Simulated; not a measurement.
A crystal relaxed with r2SCAN in a PAW code has space group R-3m:H (No. 166) and a = 4.418 Å, c = 21.961 Å.

```csv
atom,site,x,y,z
Xx,3a,0.0000,0.0000,0.0000
K,3b,0.6667,0.3333,0.8333
Br,6c,0.3333,0.6667,0.9254
```

With r2SCAN the gap is 4.96 eV and direct, at Γ. With PBE the gap is 4.26 eV and direct, at Γ. Meshes: r2SCAN 8×8×8, PBE 8×8×8.

Question: Which element is Xx?
A. Cs
B. Na
C. H
D. Li

Answer: B. Xx is Na: an ordered 4-atom cell of KNaBr2 on the rocksalt lattice (R-3m). Na has 6 Br at 3.03 Å; K has 6 Br at 3.25 Å; Br has 3 Na at 3.03 Å and 3 K at 3.25 Å.

The calculation is spin-unpolarised, and the structure need not be a phase that has been made.

The runs are scalar-relativistic, without spin-orbit coupling.

Run times: 4 timed runs behind this (inputs of 4 atoms) took 7.5 to 28 s of wall time each, on 2 threads (processor not recorded). The program was a development build.
